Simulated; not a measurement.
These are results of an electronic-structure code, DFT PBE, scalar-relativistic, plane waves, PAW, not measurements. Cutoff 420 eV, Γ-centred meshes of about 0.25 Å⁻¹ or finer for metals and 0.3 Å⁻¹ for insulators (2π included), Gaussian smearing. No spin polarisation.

This relaxed LaHfO cell comes from a structure search over trial cells.

```yaml
crystal:
  lattice:
    - [3.71960, 0.00000, 0.00000]
    - [0.00000, 3.71960, 0.00000]
    - [0.00000, 0.00000, 4.30025]
  atoms:
    - { symbol: La, position: [0.50000, 0.50000, 0.50000] }
    - { symbol: Hf, position: [0.00000, 0.00000, 0.00000] }
    - { symbol: O, position: [0.00000, 0.00000, 0.50000] }
```

Wave vectors count in units of this cell's reciprocal vectors.

Problem. Is it a true minimum?

Solution. No. The phonons on a 2×2×2 q mesh of the computed 3-atom cell go imaginary, to 50i cm⁻¹ at q = (0.00, -0.50, -0.50). (Phonon run: 10×10×8 k mesh, Gaussian smearing of 0.10 eV.) With atoms moved at random and symmetry off, it falls by 11 meV/atom into Cmmm (No. 65). Conventional cell: a = 7.540 Å, b = 8.556 Å, c = 3.689 Å. La has 4 O at 2.64 Å, 8 Hf at 3.36–3.46 Å and 5 La at 3.69–4.00 Å; Hf has 2 O at 2.15 Å, 1 Hf at 3.26 Å, 8 La at 3.36–3.46 Å and 2 Hf at 3.69 Å; O has 2 Hf at 2.15 Å and 4 La at 2.64 Å.

Space group Cmmm (No. 65). a = 7.540 Å, b = 8.556 Å, c = 3.689 Å, α = 90.00°, β = 90.00°, γ = 90.00°
```csv
atom,site,symmetry,x,y,z
La,4j,m2m,0.5000,0.7335,0.5000
Hf,4g,2mm,0.2838,0.0000,0.0000
O,4e,..2/m,0.2500,0.7500,0.0000
```

Spin–orbit coupling, which can matter for Hf, is left out. An odd number of electrons in the primitive cell allows no gap without spin; a larger cell or a magnetic state could open one. The cell is a metal run without spin; a magnetic state may lie lower. Phonons of metals hang on the k mesh and the smearing.

Wall-clock times, where recorded: PBE cell relaxation (2 runs, 3 to 6 atoms), 27 to 50 s each on 1 to 4 threads; PBE phonon run, 5.9 min on 3 threads. They ran on Intel Xeon Platinum 8259CL (Skylake/Cascade Lake). Launch command of the longest: `dft run input.yaml --threads 3 --pin off --max-ram 7680MiB --backend cpu --events-out ev --progress --plain --runs-dir out`. The times give a sense of scale, and aren't a controlled comparison. The hosts were shared, so the times are rough. The program was a development build.
